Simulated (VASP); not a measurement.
A run of VASP 6.6.1 is set up as follows.

Contents of INCAR:

```
SYSTEM = NbSi
PREC = Accurate
ENCUT = 520
EDIFF = 1E-6
ISMEAR = 0
SIGMA = 0.1
LREAL = .FALSE.
LASPH = .TRUE.
NELM = 100
ALGO = Fast
ISIF = 2
LWAVE = .FALSE.
LCHARG = .FALSE.
GGA = PE
NBANDS = 16
```

KPOINTS

```
regular mesh
0
G
  6 6 6
  0 0 0
```

POSCAR

```
NbSi
1.0
    0.0000000000      2.5420697700      2.5420697700
    2.5420697700      0.0000000000      2.5420697700
    2.5420697700      2.5420697700      0.0000000000
Nb Si
1 1
Direct
    0.0000000000      0.0000000000      0.0000000000
    0.5000000000      0.5000000000      0.5000000000
```

Potentials or basis: VASP PAW PBE potentials, release 64 (Nb_sv, Si).

Run with:

```console
$ cat potpaw_PBE.64/Nb_sv/POTCAR potpaw_PBE.64/Si/POTCAR > POTCAR
$ mpirun -np 1 vasp_std > vasp.out
```

(1) Estimate the band gap on the k mesh.

(2) What does it give for the pressure?

Results:

(1) none (metal or under the smearing width).

(2) 6.1 GPa.

The PBE single point behind this (2 atoms in its input) took 12 s of wall time on one MPI rank of Intel Xeon Platinum 8488C (Sapphire Rapids). The host was shared, so the time is rough.
